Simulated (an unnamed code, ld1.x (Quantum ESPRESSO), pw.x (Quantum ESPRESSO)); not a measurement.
molybdenum: does the RRKJ potential hold in the solid?

* Element: Mo (Z = 42)
* Generator: ld1.x (Quantum ESPRESSO) 7.5
* Type: norm-conserving RRKJ (Kleinman–Bylander form)
* Functional: PBEsol
* Relativity: scalar-relativistic
* Frozen core: [Kr]
* Valence charge: 6
* Reference configuration: 4d5 5s1 5p0
* Partial waves: 5p (bound, empty): rc 3.90 bohr; 4d (bound): rc 1.80 bohr; 5s (bound): rc 2.25 bohr
* Local potential: the s channel
* Core correction: none

Atomic tests: cutoffs needed: 35 Ry and 45 Ry (the cutoffs (Ry, on a coarse ladder) from which the occupation-weighted sum of valence levels, in a spherical-Bessel basis at the reference potential, stays within 10 and 1 mRy of its value at 400 Ry); ghost test: no extra level below or beside the all-electron valence levels (p, d, s, f tested) (spherical-Bessel basis up to 400 Ry, 20 bohr box); largest excitation error: -610 meV (all-electron minus pseudo) for 4d2 5s0 5p0, out of 7 test configurations.

Crystal test: fcc Mo in pw.x 7.5, no spin, 14³ k-points, Fermi–Dirac smearing 0.01 Ry, cutoffs 55/220 Ry. The reference is all-electron LAPW (unnamed code) with the same functional, mesh and smearing; V0 and B0 come from Birch–Murnaghan fits to the pressures at five volumes. Errors are pseudo minus all-electron; Δ is the rms difference of the E(V) curves that follow from these fits, minima aligned, over ±6 % about the mean V0. Mesh and smearing are coarse, so the numbers serve the comparison and aren't converged zero-temperature values; the lattice is a test structure that the element need not adopt.

| V (Å³/atom) | P all-electron (GPa) | P pseudo (GPa) |
| --- | --- | --- |
| 14.770 | 14.63 | 27.36 |
| 15.158 | 6.95 | 18.76 |
| 15.547 | 0.18 | 11.15 |
| 15.936 | -5.80 | 4.43 |
| 16.324 | -11.08 | -1.51 |

All-electron: a0 = 3.963 Å (V0 = 15.56 Å³/atom), B0 = 253.7 GPa.

Pseudopotential: mean pressure error (GPa): +11.06; a0 (Å): 4.018; a0 error (%): +1.40; B0 error (%): -5.0; Δ (meV/atom): 35.9. The largest radius (3.90 bohr) exceeds half the bond length (2.65 bohr), so the spheres overlap, which is one possible source of error among others. This is a poor potential for the solid.

At the middle volume, how do free energy and pressure move when the wave cutoff is lowered (ecutrho kept at four times it)?

| cutoff (Ry) | shift of F (meV/atom) | shift of P (GPa) |
| --- | --- | --- |
| 25 | +1847.8 | -75.15 |
| 33 | +176.0 | -13.16 |
| 44 | +2.7 | -0.26 |

The run at the middle volume (104 k-points, 9 iterations) took about 7.1 s on one core of a shared host (Neoverse-V2, 96 threads, 742 GiB, load 66).
